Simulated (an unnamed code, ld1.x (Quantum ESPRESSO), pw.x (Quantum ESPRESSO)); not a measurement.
# Ru (Z = 44): does the RRKJ potential hold in the solid?

```json
{"Element": "Ru", "Generator": "ld1.x (Quantum ESPRESSO) 7.5", "Type": "norm-conserving RRKJ (Kleinman–Bylander form)", "Functional": "LDA (PW92)", "Relativity": "scalar-relativistic", "Frozen core": "[Kr]", "Valence charge": "8", "Reference configuration": "4d7 5s0.5 5p0 (charge +0.5)", "Partial waves": "5s (bound): rc 2.45 bohr; 4d (bound): rc 2.15 bohr; 5p (bound, empty): rc 2.70 bohr", "Local potential": "the p channel", "Core correction": "none", "rho0": "0.001"}
```

Atomic tests: cutoffs needed: 35 Ry and 40 Ry (the cutoffs (Ry, on a coarse ladder) from which the occupation-weighted sum of valence levels, in a spherical-Bessel basis at the reference potential, stays within 10 and 1 mRy of its value at 400 Ry); ghost test: no extra level below or beside the all-electron valence levels (s, d, p, f tested) (spherical-Bessel basis up to 400 Ry, 20 bohr box); configuration tests: 1 of 9 tests not solved or not reliable.

Crystal test: fcc Ru in pw.x 7.5, no spin, 15³ k-points, Fermi–Dirac smearing 0.01 Ry, cutoffs 50/200 Ry. The reference is all-electron LAPW (unnamed code) with the same functional, mesh and smearing; V0 and B0 come from Birch–Murnaghan fits to the pressures at five volumes. Errors are pseudo minus all-electron; Δ is the rms difference of the E(V) curves that follow from these fits, minima aligned, over ±6 % about the mean V0. Mesh and smearing are coarse, so the numbers serve the comparison and aren't converged zero-temperature values; the lattice is a test structure that the element need not adopt.

All-electron: a0 = 3.748 Å (V0 = 13.16 Å³/atom), B0 = 357.6 GPa.

**Question.** How far does the potential miss the all-electron equation of state?

**Answer.** mean pressure error (GPa): +43.51. The pressure does not cross zero within the volumes sampled, so no fit is given. The largest radius (2.70 bohr) exceeds half the bond length (2.50 bohr), so the spheres overlap, which is one possible source of error among others. This is a poor potential for the solid. Atomic configuration tests: 1 of 9 tests not solved or not reliable.

```json
{"V (Å³/atom)": "12.471", "P all-electron (GPa)": "21.99", "P pseudo (GPa)": "75.56"}
{"V (Å³/atom)": "12.799", "P all-electron (GPa)": "10.74", "P pseudo (GPa)": "58.63"}
{"V (Å³/atom)": "13.127", "P all-electron (GPa)": "0.99", "P pseudo (GPa)": "43.89"}
{"V (Å³/atom)": "13.455", "P all-electron (GPa)": "-7.45", "P pseudo (GPa)": "31.06"}
{"V (Å³/atom)": "13.783", "P all-electron (GPa)": "-14.75", "P pseudo (GPa)": "19.89"}
```

**Question.** At the middle volume, how do free energy and pressure move when the wave cutoff is lowered (ecutrho kept at four times it)?

**Answer.**

```json
{"cutoff (Ry)": "22", "shift of F (meV/atom)": "+6606.5", "shift of P (GPa)": "-330.88"}
{"cutoff (Ry)": "30", "shift of F (meV/atom)": "+443.0", "shift of P (GPa)": "-43.73"}
{"cutoff (Ry)": "40", "shift of F (meV/atom)": "+4.2", "shift of P (GPa)": "-0.01"}
```

Input at the middle volume:

```
&control
  calculation='scf', prefix='x', pseudo_dir='./', outdir='./tmp', tstress=.true., disk_io='none'
/
&system
  ibrav=0, nat=1, ntyp=1, ecutwfc=50, ecutrho=200, nbnd=11,
  occupations='smearing', smearing='fd', degauss=0.01
/
&electrons
  conv_thr=1e-09, mixing_beta=0.4, electron_maxstep=70
/
ATOMIC_SPECIES
Ru 1.0 Ru.UPF
CELL_PARAMETERS angstrom
  0.00000000 1.87231319 1.87231319
  1.87231319 0.00000000 1.87231319
  1.87231319 1.87231319 0.00000000
ATOMIC_POSITIONS crystal
Ru 0.0000 0.0000 0.0000
K_POINTS automatic
15 15 15 0 0 0
```

```bash
pw.x < Ru.scf.in > Ru.scf.out
```

Lines of the output:

```
Message from routine setup:
     using ibrav=0 with symmetry is DISCOURAGED, use correct ibrav instead
     lattice parameter (alat)  =       5.0037  a.u.
     unit-cell volume          =      88.5854 (a.u.)^3
     number of electrons       =         8.00
     number of Kohn-Sham states=           11
     kinetic-energy cutoff     =      50.0000  Ry
     charge density cutoff     =     200.0000  Ry
     scf convergence threshold =      1.0E-09
     Exchange-correlation= PW
     number of k points=   120  Fermi-Dirac smearing, width (Ry)=  0.0100
     iteration #  1     ecut=    50.00 Ry     beta= 0.40
     total energy              =     -32.73489041 Ry
     estimated scf accuracy    <       0.27846953 Ry
     iteration #  2     ecut=    50.00 Ry     beta= 0.40
     total energy              =     -32.73925104 Ry
     estimated scf accuracy    <       0.02942406 Ry
     iteration #  3     ecut=    50.00 Ry     beta= 0.40
     total energy              =     -32.74466563 Ry
     estimated scf accuracy    <       0.00006999 Ry
     iteration #  4     ecut=    50.00 Ry     beta= 0.40
     total energy              =     -32.74467764 Ry
     estimated scf accuracy    <       0.00003627 Ry
     iteration #  5     ecut=    50.00 Ry     beta= 0.40
     total energy              =     -32.74468481 Ry
     estimated scf accuracy    <       0.00000086 Ry
     iteration #  6     ecut=    50.00 Ry     beta= 0.40
     total energy              =     -32.74468478 Ry
     estimated scf accuracy    <       0.00000016 Ry
     iteration #  7     ecut=    50.00 Ry     beta= 0.40
     total energy              =     -32.74468481 Ry
     estimated scf accuracy    <          1.4E-09 Ry
     iteration #  8     ecut=    50.00 Ry     beta= 0.40
     the Fermi energy is    17.6471 ev
!    total energy              =     -32.74468481 Ry
     estimated scf accuracy    <          8.1E-12 Ry
     smearing contrib. (-TS)   =      -0.00407092 Ry
     The total energy is F=E-TS. E is the sum of the following terms:
     one-electron contribution =      13.72833233 Ry
     hartree contribution      =       1.75652670 Ry
     xc contribution           =      -6.75882871 Ry
     ewald contribution        =     -41.46664421 Ry
     convergence has been achieved in   8 iterations
          total   stress  (Ry/bohr**3)                   (kbar)     P=      438.93
     Message from routine punch:
     Nothing written, as per user request (disk_io='none')
```

The run at the middle volume (120 k-points, 8 iterations) took about 8.2 s on one core of a shared host (Neoverse-V1, 32 threads, 247 GiB, load 9).
